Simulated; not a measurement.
Computed with DFT PBE, scalar-relativistic, plane waves, PAW. All cells share a 420 eV cutoff and Γ-centred k meshes spaced at most about 0.3 Å⁻¹ (about 0.25 or finer for metals, 2π included). No spin polarisation in the final relaxations.

Temperature and zero-point effects are left out.

Compare these two cells of Si2Ge2P, each relaxed at this level.

A.

```
CELL_PARAMETERS angstrom
2.99360 -4.17150 0.00000
2.99360 4.17150 0.00000
-0.20780 0.00000 3.82180
ATOMIC_POSITIONS crystal
Si 0.37864 0.37864 0.72960
Si 0.62136 0.62136 0.27040
Ge 0.21874 0.78126 0.00000
Ge 0.78126 0.21874 0.00000
P 0.00000 0.00000 0.50000
```

B.

```
CELL_PARAMETERS angstrom
4.54305 0.00000 0.00000
-2.27153 3.93440 0.00000
0.00000 0.00000 7.00943
ATOMIC_POSITIONS crystal
Si 0.00000 0.00000 0.69494
Si 0.00000 0.00000 0.30506
Ge 0.33333 0.66667 0.50000
Ge 0.66667 0.33333 0.50000
P 0.00000 0.00000 0.00000
```

Question: Which is lower in energy, and by how much?

Answer: A is lower, by 0.36 eV/atom. A has space group C2/m (No. 12), 19.1 Å³/atom and no gap on its mesh; B has space group P6/mmm (No. 191), 25.1 Å³/atom and no gap. Counting Ge or Si atoms around P (for each partner element, those within 1.25 times its shortest distance or 1.15 times the sum of covalent radii, where it is the nearest in units of that sum or under 1.3), A has P 6 and B has P 2. A holds Si–Si chains (shortest 2.34 Å); B holds Ge–Ge nets (shortest 2.62 Å). Even the lower one lies +0.38 eV/atom against the reference forms of the elements (uncorrected), so neither is stable at this level. Both come from invented guesses. A third cell relaxed alike, in R-3m, lies 149 meV/atom below the lower of the two.

No dispersion correction is applied, so the spacing and binding between layers, chains or molecules are poorly described (P6/mmm), and this can change margins and order among such cells. A magnetic state wasn't ruled out in cells without spin, among them C2/m, P6/mmm. Cells relaxed within their symmetry can be saddle points.

Time and hardware: 3 of the runs behind this (PBE cell relaxation; inputs of 5 atoms) took 46 s to 7.3 min of wall time each, on one thread of Intel Xeon Platinum 8488C (Sapphire Rapids). Launch command: `dft run input.yaml --threads 1 --pin off --max-ram 2560MiB --backend cpu --events-out ev --progress --plain --runs-dir out`. The hosts were shared with other jobs. The program was a development build.
